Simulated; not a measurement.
Structure: InP built on the wurtzite prototype, at its r2SCAN minimum. It is hexagonal, P6_3mc (No. 186); a = 4.170 Å, c = 6.845 Å in the conventional setting, 25.77 Å³ an atom. In has 4 P at 2.56 Å; P has 4 In at 2.56 Å.

```cif
data_structure
_symmetry_space_group_name_H-M 'P 1'
_symmetry_Int_Tables_number 1
_cell_length_a 4.1703
_cell_length_b 4.1703
_cell_length_c 6.8449
_cell_angle_alpha 90.000
_cell_angle_beta 90.000
_cell_angle_gamma 120.000
_cell_volume 103.09
loop_
_atom_site_label
_atom_site_type_symbol
_atom_site_fract_x
_atom_site_fract_y
_atom_site_fract_z
_atom_site_occupancy
In1 In 0.33333 0.66667 0.00025 1
In2 In 0.66667 0.33333 0.50025 1
P1 P 0.33333 0.66667 0.37475 1
P2 P 0.66667 0.33333 0.87475 1
```

The questions ask for values computed with an electronic-structure code on this geometry. Simulation only: non-magnetic, and no claim that this is the phase found in nature.

Given (12×12×4 mesh): r2SCAN gives a direct gap of 1.10 eV at Γ.

Q: How does the gap change from r2SCAN to LDA (12×12×4)?

A: LDA gives a direct gap of 0.41 eV at Γ. The gap differs by -0.69 eV from r2SCAN's.

Q: What does PBE+SOC give for the gap (12×12×4 mesh)?

A: With PBE+SOC the gap is 0.62 eV and direct, at Γ. Spin-orbit coupling itself accounts for -0.03 eV. The gap differs by -0.48 eV from r2SCAN's.

Q: Estimate the gap with PBE0 on 6×6×4.

A: The PBE0 gap is direct at Γ: 2.02 eV. The gap differs by +0.92 eV from r2SCAN's.

Q: Order these levels by the gap that they give, smallest first.
A. PBE0
B. PBE
C. LDA
D. r2SCAN
E. HSE06

A: C (0.41 eV), B (0.65 eV), D (1.10 eV), E (1.42 eV), A (2.02 eV).

Q: Roughly how does the cost of the LDA run (12×12×4) compare with r2SCAN's (12×12×4)?

A: About 0.4 times as much (16 core-seconds against 40 core-seconds, on 2 threads of Arm Neoverse V1 (shared host)).

Only the levels marked +SOC include spin-orbit coupling.

The meshes of the hybrids are coarse, so their gaps aren't converged to the digits shown.
